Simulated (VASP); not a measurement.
Wanted: the native input for a VASP 6.6.1 run.

```
Task                   : work function
Functional             : PBE
Potentials or basis    : VASP PAW PBE potentials, release 64 (V_sv, N)
Cutoff                 : 520 eV
k mesh                 : 11 × 11 × 1
Occupations            : methfessel-paxton, width 0.1 eV
Spin                   : no spin polarisation
Dipole correction      : yes
Further INCAR settings : ALGO = Normal; EDIFF = 1e-06
```

The structure of VN lies in POSCAR:

```
VN                                      
1.0
    2.9124880100      0.0000000000      0.0000000000
    0.0000000000      2.9124880100      0.0000000000
    0.0000000000      0.0000000000     21.9889459200
  V               N             
     3     3
Selective dynamics
Direct
     0.0000000000000000    0.0000000000000000    0.4063420299999976   F   F   F
     0.5000000000000000    0.5000000000000000    0.4994414756787539   T   T   T
     0.0000000000000000    0.0000000000000000    0.5857115438815165   T   T   T
     0.5000000000000000    0.5000000000000000    0.4063420299999976   F   F   F
     0.0000000000000000    0.0000000000000000    0.4970829976802654   T   T   T
     0.5000000000000000    0.5000000000000000    0.5970704028359997   T   T   T
```

The cell was built by a generator and needn't be a form met in nature.

One way to write it, as run:

INCAR

```
SYSTEM = VN
  ALGO = Normal
  DIPOL = 0.5 0.5 0.500
  EDIFF = 1E-6
  ENCUT = 520
  GGA = PE
  IDIPOL = 3
  ISIF = 2
  ISMEAR = 1
  KPAR = 2
  LASPH = .True.
  LCHARG = .True.
  LDIPOL = .True.
  LREAL = .False.
  LVACPOTAV = .True.
  LVHAR = .True.
  LWAVE = .False.
  NELM = 150
  PREC = Accurate
  SIGMA = 0.1
```

KPOINTS

```
k-points
0
Gamma
  11 11 1
  0 0 0
```

Potentials or basis: VASP PAW PBE potentials, release 64 (V_sv, N).

Command:

```bash
$ cat potpaw_PBE.64/V_sv/POTCAR potpaw_PBE.64/N/POTCAR > POTCAR
$ mpirun -np 2 vasp_std > vasp.out
```

It gave:

| Property | Result |
| --- | --- |
| Largest force | 1.429 eV/Å |
| Band gap on the k mesh | none (metal or under the smearing width) |
| Work function of the upper face | 3.86 eV |
| Work function of the lower face | 3.42 eV |

Caveat: the run has no spin polarisation.

Run time: 2.5 min on 2 MPI ranks on Intel(R) Xeon(R) Platinum 8488C (Sapphire Rapids) (shared host), peak memory 0.32 GiB a rank.
